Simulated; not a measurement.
Polymorphs of Zr₃NbTe₂

The calculation used an electronic-structure code, DFT PBE, scalar-relativistic, plane waves, PAW. Settings: cutoff 420 eV, Γ-centred meshes spaced at most about 0.3 Å⁻¹, and about 0.25 Å⁻¹ or finer for metals (2π included), Gaussian smearing. Spin is collinear in cells that carry moments; the others ran without spin or lost their moments.

Energies over the elements count from the elements' standard structures at the same level, with no fitted energy shifts.

Temperature and zero-point effects are left out. The comparison covers the computed candidates alone. These runs have no spin–orbit coupling, which can matter for Te. The reference form of Te is held partly by dispersion forces, which this level lacks. The magnetic state reached may not be the lowest.

Invented guesses were relaxed alike, and ends that match in structure, energy and magnetic state were merged. ΔE counts from the first row. Coordination counts Te atoms around Nb and Zr (those within 1.25 times the shortest such distance or 1.15 times the sum of covalent radii; the shortest distance is added where it is long for a bond; a slash parts the counts of unlike sites). The ends were matched against large subsets of the Crystallography Open Database and the Materials Project, so a missing match doesn't prove that a structure is unreported.

```
#           reached from  type and space group  atoms  Å³/atom                        coordination  ΔE (meV/atom)  gap on mesh (eV)           moments  in databases
1   NaSn2Pd3 type (P6mm)        P6mm (No. 183)      6     25.4               Zr 4, Nb 6 from 3.7 Å              0              0.00  parallel, 1.5 μB      no match
2  LaB2Ir3 type (P6/mmm)      P6/mmm (No. 191)      6     23.6                          Zr 4, Nb 6             14              0.00              none      no match
3            random cell      P6/mmm (No. 191)      6     37.8             Zr 2/6 from 3.9 Å, Nb 2            648              0.00              none      no match
4            random cell      P4/mmm (No. 123)      6     34.6  Zr 4 from 3.7 Å/8 from 4.7 Å, Nb 4            964              0.00  parallel, 1.3 μB      no match
```

The lowest: Space group P6mm (No. 183), hexagonal, a = 6.101 Å, c = 4.737 Å. Zr is surrounded by 4 Te at 2.95–2.96 Å, 4 Zr at 3.05 Å and 2 Nb at 3.28 Å; around Nb lie 6 Zr at 3.28 Å and 6 Te at 3.71 Å; Te has 6 Zr at 2.95–2.96 Å, 3 Te at 3.52 Å and 3 Nb at 3.71 Å. Its energy over the elements is +0.13 eV/atom. The separate elements lie lower, so it is unstable against them. An observed structure of this formula, if there is one, may be missing.

```yaml
crystal:
  lattice:
    - [6.10070, 0.00000, 0.00000]
    - [-3.05035, 5.28336, 0.00000]
    - [0.00000, 0.00000, 4.73655]
  atoms:
    - { symbol: Zr, position: [0.00000, 0.50000, 0.98562] }
    - { symbol: Zr, position: [0.50000, 0.00000, 0.98562] }
    - { symbol: Zr, position: [0.50000, 0.50000, 0.98562] }
    - { symbol: Nb, position: [0.00000, 0.00000, 0.23934] }
    - { symbol: Te, position: [0.66667, 0.33333, 0.48689] }
    - { symbol: Te, position: [0.33333, 0.66667, 0.48689] }
```

The second: Space group P6/mmm (No. 191), hexagonal, a = 5.834 Å, c = 4.795 Å. Around Zr lie 4 Zr at 2.92 Å, 4 Te at 2.93 Å and 4 Nb at 3.78 Å; Nb is surrounded by 6 Te at 3.37 Å and 12 Zr at 3.78 Å; Te is surrounded by 6 Zr at 2.93 Å, 3 Te at 3.37 Å and 3 Nb at 3.37 Å. Counting Te atoms around Nb and Zr, the first has Zr 4, Nb 6 from 3.7 Å and the second has Zr 4, Nb 6. Cells relaxed within their symmetry can be saddle points.

```cif
data_structure
_symmetry_space_group_name_H-M 'P 1'
_symmetry_Int_Tables_number 1
_cell_length_a 5.8340
_cell_length_b 5.8340
_cell_length_c 4.7954
_cell_angle_alpha 90.000
_cell_angle_beta 90.000
_cell_angle_gamma 120.000
_cell_volume 141.35
loop_
_atom_site_label
_atom_site_type_symbol
_atom_site_fract_x
_atom_site_fract_y
_atom_site_fract_z
_atom_site_occupancy
Zr1 Zr 0.50000 0.00000 0.50000 1
Zr2 Zr 0.50000 0.50000 0.50000 1
Zr3 Zr 0.00000 0.50000 0.50000 1
Nb1 Nb 0.00000 0.00000 0.00000 1
Te1 Te 0.33333 0.66667 0.00000 1
Te2 Te 0.66667 0.33333 0.00000 1
```

Some types were kept out of the candidates beforehand, so the set may lack a known form.
